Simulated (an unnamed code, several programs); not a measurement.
Energy against volume for LaN built on the CsCl prototype, at fixed shape and fractional coordinates, computed by several methods (PBE and r2SCAN, where shown, with plane waves in the unnamed code); the cell shown is that of r2SCAN. The symmetry is Pm-3m (No. 221, cubic); conventional cell a = 3.166 Å, 15.87 Å³ an atom. La has 8 N at 2.74 Å; N has 8 La at 2.74 Å. The structure was generated, not taken from experiment, and needn't be the ground state; spin polarisation is off. Energies count from each curve's lowest point; fits are third-order Birch-Murnaghan.

```cif
data_structure
_symmetry_space_group_name_H-M 'P 1'
_symmetry_Int_Tables_number 1
_cell_length_a 3.1661
_cell_length_b 3.1661
_cell_length_c 3.1661
_cell_angle_alpha 90.000
_cell_angle_beta 90.000
_cell_angle_gamma 90.000
_cell_volume 31.74
loop_
_atom_site_label
_atom_site_type_symbol
_atom_site_fract_x
_atom_site_fract_y
_atom_site_fract_z
_atom_site_occupancy
La1 La 0.00000 0.00000 0.00000 1
N1 N 0.50000 0.50000 0.50000 1
```

light PBE (260 eV and a coarse mesh), on the shape of the cell shown:

| V (Å³/atom) | E (meV/atom) |
| --- | --- |
| 14.600 | 55.28 |
| 15.234 | 8.41 |
| 15.869 | 0.00 |
| 16.504 | 23.73 |
| 17.139 | 52.16 |
| 17.773 | 65.82 |

The points scatter about the fit by more than 0.3 meV an atom, since at so low a cutoff the number of plane waves jumps with the volume, so no fit is quoted.

PBE, on the shape of its own relaxed cell:
```
V (Å³/atom)  E (meV/atom)
     14.990         24.13
     15.469          5.42
     15.947          0.00
     16.426          5.43
     16.904         20.40
```
V₀ = 15.93 Å³ an atom and B₀ = 124 GPa.

Task: r2SCAN, on the shape of its own relaxed cell, gives
```csv
V (Å³/atom),E (meV/atom)
14.917,25.29
15.393,5.70
15.869,0.00
16.345,6.10
16.821,22.34
```
What equilibrium volume and bulk modulus follow?

Result: V₀ = 15.85 Å³ an atom and B₀ = 133 GPa.

Wall-clock times with 2 atoms in the input, where recorded: PBE single point (11 runs), 0.36 to 0.57 s each; r2SCAN single point (5 runs), 1.2 to 1.5 s each. They ran on 2 threads of Arm Neoverse V1. Launch command: `dft run input.yaml --threads 2 --pin off --max-ram 2764MiB --backend cpu --events-out ev --progress --plain --runs-dir out`. This isn't a like-for-like benchmark. The hosts were shared, so the times are rough. The unnamed code was a development build.
